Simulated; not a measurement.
SbAs under compression and expansion

```yaml
crystal:
  lattice:
    - [0.00000, 2.92502, 2.92502]
    - [2.92502, 0.00000, 2.92502]
    - [2.92502, 2.92502, 0.00000]
  atoms:
    - { symbol: As, position: [0.00000, 0.00000, 0.00000] }
    - { symbol: Sb, position: [0.50000, 0.50000, 0.50000] }
```

Conventional cell: a = 5.850 Å, b = 5.850 Å, c = 5.850 Å, α = 90.00°, β = 90.00°, γ = 90.00°. As (atom 1) is surrounded by 6 Sb at 2.93 Å. Sb (atom 2) is surrounded by 6 As at 2.93 Å.

The structure comes from a relaxation in the same program, started in the rocksalt type, and has space group Fm-3m. Whether it is a known phase or the ground state wasn't checked.

Spin–orbit coupling is left out, though it moves levels of the heavy atoms by tenths of an eV or more.

All numbers are computed: DFT, PBE, all-electron LAPW, scalar-relativistic; DFT, PBE, PAW with the program's default frozen-core files, scalar-relativistic.

For LAPW: a Γ-centred 13×13×13 k mesh, Fermi–Dirac smearing of 0.03 eV, basis error target 1 meV/atom, no spin polarisation. PAW takes a cutoff of 420 eV at this cell. The runs share mesh, smearing and spin set-up. Plane-wave (PAW) pressures include the program's estimate of the Pulay term.

The cell above is scaled evenly, with fractional coordinates and shape held.

```json
{"V/V(cell)": "0.9405", "V (Å³/atom)": "23.537", "P, LAPW (GPa)": "4.64", "P, PAW (GPa)": "4.64", "free energy over the lowest listed, PAW (meV/atom)": "20.5"}
{"V/V(cell)": "0.9800", "V (Å³/atom)": "24.525", "P, LAPW (GPa)": "1.42", "P, PAW (GPa)": "1.41", "free energy over the lowest listed, PAW (meV/atom)": "2.2"}
{"V/V(cell)": "1.0000", "V (Å³/atom)": "25.026", "P, LAPW (GPa)": "0.03", "P, PAW (GPa)": "0.02", "free energy over the lowest listed, PAW (meV/atom)": "0.0"}
{"V/V(cell)": "1.0200", "V (Å³/atom)": "25.526", "P, LAPW (GPa)": "-1.23", "P, PAW (GPa)": "-1.24", "free energy over the lowest listed, PAW (meV/atom)": "1.9"}
{"V/V(cell)": "1.0600", "V (Å³/atom)": "26.527", "P, LAPW (GPa)": "-3.38", "P, PAW (GPa)": "-3.39", "free energy over the lowest listed, PAW (meV/atom)": "16.7"}
```

Problem. What do Birch–Murnaghan fits to the pressures give?

Solution. LAPW: V0 = 25.04 Å³/atom, B0 = 66 GPa, B0′ = 4.2; PAW: V0 = 25.03 Å³/atom, B0 = 66 GPa, B0′ = 4.3.

PAW's V0 lies -0.01 % from the all-electron value and its B0 0.1 %. Symmetry fixes shape and coordinates here, so this is the relaxed modulus.

Run times: 10 timed runs behind this (inputs of 2 atoms) took 4 to 24 s of wall time each (median 13 s), on one thread of Intel Xeon Platinum 8488C (Sapphire Rapids). Launch command: `dft run input.yaml --threads 1 --pin off --max-ram 2048MiB --backend cpu --events-out ev --progress --plain --runs-dir out`. The hosts were shared, so the times are rough. The program was a development build.
